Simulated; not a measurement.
Theory: DFT PBE, scalar-relativistic, plane waves, PAW. The screen uses 420 eV, coarse Γ-centred meshes (up to 0.6 Å⁻¹ on the start cell), Gaussian smearing of 0.15 eV, tolerances of 0.08 eV/Å and 0.8 GPa and 16 steps at most, with the symmetry of each start kept. Magnetic atoms start with parallel moments. Energies are free energies per atom, good to about 0.1 eV/atom between metallic cells, end volumes are rough, and groups of ends are read at 0.1 Å.

Two trial cells of InCo3N4, not yet relaxed:

A.

Space group P4/mmm (No. 123). a = 3.046 Å, b = 3.046 Å, c = 8.553 Å, α = 90.00°, β = 90.00°, γ = 90.00°
```tsv
atom	site	symmetry	x	y	z
In	1a	4/mmm	0.0000	0.0000	0.0000
Co	2h	4mm	0.5000	0.5000	0.7475
Co	1b	4/mmm	0.0000	0.0000	0.5000
N	2g	4mm	0.0000	0.0000	0.2517
N	1c	4/mmm	0.5000	0.5000	0.0000
N	1d	4/mmm	0.5000	0.5000	0.5000
```

B.

Space group P4/mmm (No. 123). a = 4.671 Å, b = 4.671 Å, c = 5.534 Å, α = 90.00°, β = 90.00°, γ = 90.00°
```tsv
atom	site	symmetry	x	y	z
In	1a	4/mmm	0.0000	0.0000	0.0000
Co	2f	mmm.	0.5000	0.0000	0.0000
Co	1c	4/mmm	0.5000	0.5000	0.0000
N	4i	2mm.	0.0000	0.5000	0.3430
```

**Question.** Does the order of the two change on relaxation?

**Answer.** As given, A is lower by 1.04 eV/atom. Relaxed, B is lower by 0.22 eV/atom, so the order turns round. A goes from P4/mmm at 9.9 Å³/atom to P4/mmm at 9.6 Å³/atom and gains 0.12 eV/atom. B goes from P4/mmm at 15.1 Å³/atom to P4/mmm at 15.0 Å³/atom and gains 1.39 eV/atom. The closest pair in A goes from Co–N at 2.12 Å to Co–N at 1.84 Å. The closest pair in B goes from N–N at 1.74 Å to N–N at 1.16 Å. At the end: counting N atoms around Co and In (those within 1.25 times the shortest such distance or 1.15 times the sum of covalent radii; a plus sign parts nearer from farther groups; the shortest distance is added where it is long for a bond; a slash parts the counts of unlike sites), A has In 6, Co 1+4/2+4 and B has In 8 from 3.1 Å, Co 2/8 from 3.1 Å. B holds N–N pairs (shortest 1.16 Å); in A the shortest N–N distance is 2.87 Å.

Other magnetic orders may lie lower.

Of two of the runs behind this (PBE cell relaxation; inputs of 8 atoms), the shorter took 66 s of wall time and the longer 74 s, on one thread of Arm Neoverse V2. Launch command: `dft run input.yaml --threads 1 --pin off --max-ram 2560MiB --backend cpu --events-out ev --progress --plain --runs-dir out`. The hosts were shared with other jobs. The program was a development build.
